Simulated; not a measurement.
Level of theory: DFT PBE, scalar-relativistic, plane waves, PAW. All cells share a 420 eV cutoff and Γ-centred k meshes spaced about 0.3 Å⁻¹ or finer (0.25 for metals, 2π included). No spin polarisation.

Temperature and zero-point effects are left out.

Compare these two cells of Sn₂HBr₃, each relaxed at this level.

1.

```xyz
6
Lattice="4.1472 0.0000 0.0000 -2.0736 3.5916 0.0000 0.0000 0.0000 12.9011" Properties=species:S:1:pos:R:3 pbc="T T T"
Sn    0.0000    2.3944    9.3997
Sn    0.0000    2.3944    3.9150
H     0.0000    0.0000    4.4759
Br    2.0736    1.1972    7.5744
Br    2.0736    1.1972    2.1576
Br    0.0000    0.0000   11.1808
```

2.

```xyz
6
Lattice="6.2283 0.0000 0.0000 0.0000 4.1682 0.0000 -2.5146 0.0000 8.2990" Properties=species:S:1:pos:R:3 pbc="T T T"
Sn    4.8608    2.0841    3.7696
Sn    0.1478    0.0000    1.0023
H    -0.1874    2.0841    2.2611
Br    3.5051    2.0841    7.3632
Br    3.6953    0.0000    1.6836
Br    0.3770    0.0000    4.6676
```

**Question.** Which is lower in energy, and by how much?

**Answer.** Cell 2 is lower, by 90 meV/atom. Cell 1 has space group P3m1 (No. 156), 32.0 Å³/atom and a gap of 0.41 eV on its mesh; cell 2 has space group Pm (No. 6), 35.9 Å³/atom and a gap of 1.98 eV. The shortest distance is 2.46 Å (Sn–H) in cell 1 and 1.92 Å (Sn–H) in cell 2. In cell 1, Sn on its first site has 6 Br at 2.98–3.01 Å; around H lie 3 Sn at 2.46 Å and 3 Br at 3.33 Å; Br on its first site is surrounded by 3 Sn at 3.01 Å; 3 more sites not described. In cell 2, around Sn on its first site lie 1 H at 1.92 Å, 2 Br at 2.86 Å and 2 Br at 3.17 Å; H is surrounded by 1 Sn at 1.92 Å, 2 Sn at 2.46 Å and 5 Br at 3.19–3.23 Å; around Br on its first site lie 2 Sn at 2.87 Å and 1 H at 3.20 Å; 3 more sites not described. Both come from trial cells of a structure search, whose lowest cell (P1, 34.4 Å³/atom) lies 12 meV/atom below the lower of the two.

No dispersion correction is applied, so the spacing and binding between layers, chains or molecules are poorly described (P3m1, Pm), and this can change margins and order among such cells. Kohn–Sham gaps at this level usually fall short of measured ones. With hydrogen, zero-point motion can shift such differences by 10 meV/atom or more. Cell 2 has imaginary phonons (to 60i cm⁻¹), so it is a saddle point at this level. Other cells relaxed within their symmetry can be saddle points. Some types were kept out of the candidates beforehand, so the set may lack a known form.

Wall times, where recorded: PBE cell relaxation (3 runs, 6 atoms), 56 s to 8.7 min each on 1 to 4 threads; PBE phonon run, 28 min on 3 threads. They ran on Intel Xeon at 2.5 GHz (Skylake/Cascade Lake). Launch command of the longest: `dft run input.yaml --threads 3 --pin off --max-ram 7680MiB --backend cpu --events-out ev --progress --plain --runs-dir out`. Each time covers all that its run computed. The hosts were shared with other jobs. The program was a development build.
